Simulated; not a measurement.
Theory: DFT PBE, scalar-relativistic, plane waves, PAW. Settings: cutoff 420 eV, Γ-centred meshes spaced at most about 0.3 Å⁻¹, and about 0.25 Å⁻¹ or finer for metals (2π included), Gaussian smearing. Spin is collinear in cells that carry moments; the others ran without spin or lost their moments.

These are static total energies at zero pressure.

**Question.** Which of these relaxed structures of La₄ZrO is the lowest in energy?
A.
(parallel moments up to 0.6 μB)
```
CELL_PARAMETERS angstrom
0.00000 4.48283 4.48283
4.48283 0.00000 4.48283
4.48283 4.48283 0.00000
ATOMIC_POSITIONS crystal
La 0.37655 0.37655 0.37655
La 0.87034 0.37655 0.37655
La 0.37655 0.37655 0.87034
La 0.37655 0.87034 0.37655
Zr 0.75000 0.75000 0.75000
O 0.00000 0.00000 0.00000
```

B.
(no moments)
```
CELL_PARAMETERS angstrom
6.39200 0.00000 0.00000
-3.19600 5.53563 0.00000
0.00000 0.00000 5.43013
ATOMIC_POSITIONS crystal
La 0.33333 0.66667 0.00000
La 0.67630 0.83815 0.50000
La 0.16185 0.83815 0.50000
La 0.16185 0.32370 0.50000
Zr 0.00000 0.00000 0.00000
O 0.66667 0.33333 0.00000
```

C.
(no moments)
```
CELL_PARAMETERS angstrom
-3.28209 3.28209 4.80687
3.28209 -3.28209 4.80687
3.28209 3.28209 -4.80687
ATOMIC_POSITIONS crystal
La 0.71210 0.71210 0.00000
La 0.28790 0.28790 0.00000
La 0.75000 0.25000 0.50000
La 0.25000 0.75000 0.50000
Zr 0.00000 0.00000 0.00000
O 0.50000 0.50000 0.00000
```

D.
(parallel moments up to 2.1 μB, with smaller opposite ones on La)
```
CELL_PARAMETERS angstrom
0.00000 5.10959 5.10959
5.10959 0.00000 5.10959
5.10959 5.10959 0.00000
ATOMIC_POSITIONS crystal
La 0.13513 0.62162 0.62162
La 0.62162 0.13513 0.62162
La 0.62162 0.62162 0.13513
La 0.62162 0.62162 0.62162
Zr 0.00000 0.00000 0.00000
O 0.75000 0.75000 0.75000
```

**Answer.** C. The next of these, D, lies 87 meV/atom higher. Forms: C I4/mmm; D F-43m; A F-43m; B P-6m2. All come from invented guesses. Even the lowest of the cells shown lies +0.13 eV/atom against the elements.

The magnetic state reached may not be the lowest. Cells relaxed within their symmetry can be saddle points. Some structure types and database cells were kept out of the candidates from the start, so a known form may be missing.
